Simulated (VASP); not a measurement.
# VASP 6.6.1 run: CdO

INCAR

```
LDAUU = 4 4 4
ENCUT = 520
EDIFF = 1E-7
NELM = 58
NSW = 0
NBANDS = 16
LDAU = .TRUE.
LDAUL = 2 2 2
SIGMA = 0.02
LWAVE = .FALSE.
IBRION = -1
GGA = PS
ISMEAR = -1
ISIF = 2
LASPH = .TRUE.
LCHARG = .FALSE.
PREC = Accurate
LDAUTYPE = 2
LREAL = .FALSE.
```

KPOINTS

```
KPOINTS created by Atomic Simulation Environment
0
Gamma
8 8 8
0 0 0
```

POSCAR

```
Cd O
 1.0000000000000000
    -0.0000000000000000    2.5357177757246845    2.5357177757246845
     2.5357177757246845    0.0000000000000000    2.5357177757246845
     2.5357177757246845    2.5357177757246845    0.0000000000000000
 Cd  O
   1   1
Cartesian
  0.0000000000000000  0.0000000000000000 -0.0000000000000000
  1.2678588878623422  1.2678588878623422  1.2678588878623422
```

The recommended PBE PAW datasets give the neutral cell 18 valence electrons.

Command

```
mpirun -np 1 vasp_std
```

OSZICAR

```
N       E                     dE             d eps       ncg     rms          rms(c)
DAV:   1     0.110852117703E+03    0.11085E+03   -0.10319E+04  1016   0.112E+03
DAV:   2    -0.581506591517E+01   -0.11667E+03   -0.10886E+03  1072   0.272E+02
DAV:   3    -0.956238191270E+01   -0.37473E+01   -0.37417E+01  1088   0.568E+01
DAV:   4    -0.957310553657E+01   -0.10724E-01   -0.10723E-01  1128   0.302E+00
DAV:   5    -0.957314677000E+01   -0.41233E-04   -0.41233E-04  1104   0.159E-01    0.120E+01
DAV:   6    -0.800492921166E+01    0.15682E+01   -0.55229E+00  1200   0.328E+01    0.106E+01
DAV:   7    -0.791509020373E+01    0.89839E-01   -0.61131E-01   936   0.749E+00    0.545E+00
DAV:   8    -0.790034537573E+01    0.14745E-01   -0.12408E-01   976   0.305E+00    0.991E-01
DAV:   9    -0.789883051040E+01    0.15149E-02   -0.61653E-03  1072   0.685E-01    0.171E-01
DAV:  10    -0.789882492479E+01    0.55856E-05   -0.12372E-03   976   0.320E-01    0.874E-02
DAV:  11    -0.789889892097E+01   -0.73996E-04   -0.12701E-04  1088   0.936E-02    0.208E-02
DAV:  12    -0.789889665396E+01    0.22670E-05   -0.10955E-05  1104   0.372E-02    0.106E-02
DAV:  13    -0.789889648507E+01    0.16889E-06   -0.14711E-06  1064   0.139E-02    0.105E-03
DAV:  14    -0.789889652082E+01   -0.35753E-07   -0.76381E-08   968   0.329E-03
   1 F= -.78988965E+01 E0= -.78987963E+01  d E =-.200469E-03
```

It converged. Results: gap between bands v and c on the k mesh 0.00 eV; least direct gap on the k mesh 0.00 eV; pressure -2.2 GPa. Band v is the last that the valence electrons fill when counted band by band, and c is the next.

Why shouldn't this run be trusted?

Wrong count of Hubbard values. On sound settings PBEsol gives a gap of 0.00 eV on its mesh and a pressure of 0.1 GPa for the intended cell. This run's energy (σ→0) differs from it by 235 meV an atom.

Cost: the VASP run behind this (2 atoms in its input) took 13 s of wall time on one MPI rank of Intel Xeon Platinum 8488C. The host was shared with other jobs.
